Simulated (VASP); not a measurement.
Input of a VASP 6.6.1 run:

INCAR

```
PREC = Accurate ; ENCUT = 520
EDIFF = 1E-6 ; ISMEAR = -1
SIGMA = 0.02 ; LREAL = F
LASPH = T ; NELM = 60
ALGO = Fast ; ISIF = 2
LWAVE = F ; LCHARG = T
GGA = PE ; LELF = T
LVHAR = T ; NBANDS = 16
```

File KPOINTS:

```
regular mesh
0
Gamma
  8 8 8
```

File POSCAR:

```
Mg2Ge
1.0
    0.0000000000      3.2792308945      3.1511929697
    3.2792308945      0.0000000000      3.1511929697
    3.2792308945      3.2792308945      0.0000000000
Ge Mg
1 2
Direct
    0.0000000000      0.0000000000      0.0000000000
    0.2500000000      0.2500000000      0.2500000000
    0.7500000000      0.7500000000      0.7500000000
```

Potentials or basis: VASP PAW PBE potentials, release 64 (Ge_d, Mg).

Command:

```console
$ cat potpaw_PBE.64/Ge_d/POTCAR potpaw_PBE.64/Mg/POTCAR > POTCAR
$ mpirun -np 1 vasp_std > vasp.out
```

What does it give for the band gap on the k mesh?

None (metal or under the smearing width).

Estimate the pressure.

-1.3 GPa.

Stress tensor (GPa, compression positive):
```
-2.38  0.00  0.00
 0.00 -2.38  0.00
 0.00  0.00  0.87
```

Time and hardware: the PBE single point behind this (3 atoms in its input) took 49 s (wall time) on one MPI rank of Intel Xeon Platinum 8488C (Sapphire Rapids). The host was shared with other jobs.
